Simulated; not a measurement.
## What moves the pressure of C?

```xyz
2
Lattice="0.0000 1.7858 1.7858 1.7858 0.0000 1.7858 1.7858 1.7858 0.0000" Properties=species:S:1:pos:R:3 pbc="T T T"
C     0.0000    0.0000    0.0000
C     0.8929    0.8929    0.8929
```

Atoms are numbered in the order listed.

The structure comes from a relaxation in the same program, started in the diamond type, and has space group Fd-3m. Whether it is a known phase or the ground state wasn't checked.

Computed with an electronic-structure code, DFT, PBE, all-electron LAPW, scalar-relativistic.

Settings: a Γ-centred 13×13×13 k mesh, Fermi–Dirac smearing of 0.05 eV, basis error target 0.5 meV/atom, no spin polarisation.

In this reference run the pressure is 0.0 GPa (positive in compression). Each change below is made alone, on the same k mesh, with fractional coordinates held unless an atom is moved; x, y and z are the Cartesian axes.

(1) Order the changes by the shift of the pressure, most negative first.
A. functional pbesol
B. volume scaled by 1.03
C. no relativity
D. functional lda
E. volume scaled by 0.97
F. functional r2scan

Results:

(1) D (-14.7 GPa), B (-12.1 GPa), A (-6.5 GPa), F (-4.4 GPa), C (+0.2 GPa), E (+14.0 GPa).

Cost: 6 timed runs behind this (inputs of 2 atoms) needed 5.5 to 17 s of wall time each (median 10 s), on one thread (processor not recorded). Launch command of the longest: `dft run input.yaml --threads 1 --pin off --max-ram 2048MiB --backend cpu --events-out ev --progress --plain --runs-dir out`. The program was a development build.
